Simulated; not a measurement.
This trial cell of Al2GaN3 was written down by chemical analogy (I-4m2, No. 119). Its size is a guess.

```cif
data_structure
_symmetry_space_group_name_H-M 'I-4m2'
_symmetry_Int_Tables_number 119
_cell_length_a 3.1931
_cell_length_b 3.1931
_cell_length_c 13.5581
_cell_angle_alpha 90.000
_cell_angle_beta 90.000
_cell_angle_gamma 90.000
_cell_volume 138.24
loop_
_atom_site_label
_atom_site_type_symbol
_atom_site_symmetry_multiplicity
_atom_site_Wyckoff_symbol
_atom_site_fract_x
_atom_site_fract_y
_atom_site_fract_z
_atom_site_occupancy
Al1 Al 4 e 0.50000 0.50000 0.16667 1
Ga1 Ga 2 a 0.00000 0.00000 0.00000 1
N1 N 2 c 0.00000 0.50000 0.25000 1
N2 N 4 f 0.50000 0.00000 0.08333 1
```

The calculation used an electronic-structure code, DFT PBE, scalar-relativistic, plane waves, PAW. Cutoff 420 eV, Gaussian smearing, Γ-centred meshes. Cell and atoms relax first on a coarse mesh, the cell is then made exact in the group found at 0.06 to 0.08 Å, and last on a converged mesh; the steps can't lower the symmetry of their start. No spin polarisation.

A guess keeps its type if space group and coordination stay and the shape of the cell changes little (axis ratios within about 15 %, angles within 6°); the volume may change.

Question: Does this structure survive the relaxation?

Answer: It keeps its type. The symmetry stays I-4m2 (No. 119). The volume per atom shrinks by 4.3 %, from 11.5 to 11.0 Å³. The shortest distance goes from 1.96 Å (Al–N and Ga–N) to 1.91 Å (Al–N). The ratio c/a of the conventional cell changes by a factor of 1.00. Counting neighbours within 15 % of an atom's shortest distance, the start has Al 4, Ga 4, N 4 and the end Al 4, Ga 4, N 4.

The last run used a 10×10×10 mesh for its 6-atom cell and Gaussian smearing of 0.02 eV. Symmetry constrained the relaxation, so the result can be a saddle point. Another cell of the same search, in Cmc2_1, lies 16 meV/atom lower, so this cell isn't the stable form at this level.

Run times: 3 of the runs behind this (PBE cell relaxation; inputs of 6 to 12 atoms) took 27 s to 4 min of wall time each, on one thread of Arm Neoverse N1. Launch command: `dft run input.yaml --threads 1 --pin off --max-ram 2560MiB --backend cpu --events-out ev --progress --plain --runs-dir out`. The hosts were shared, so the times are rough. The program was a development build.
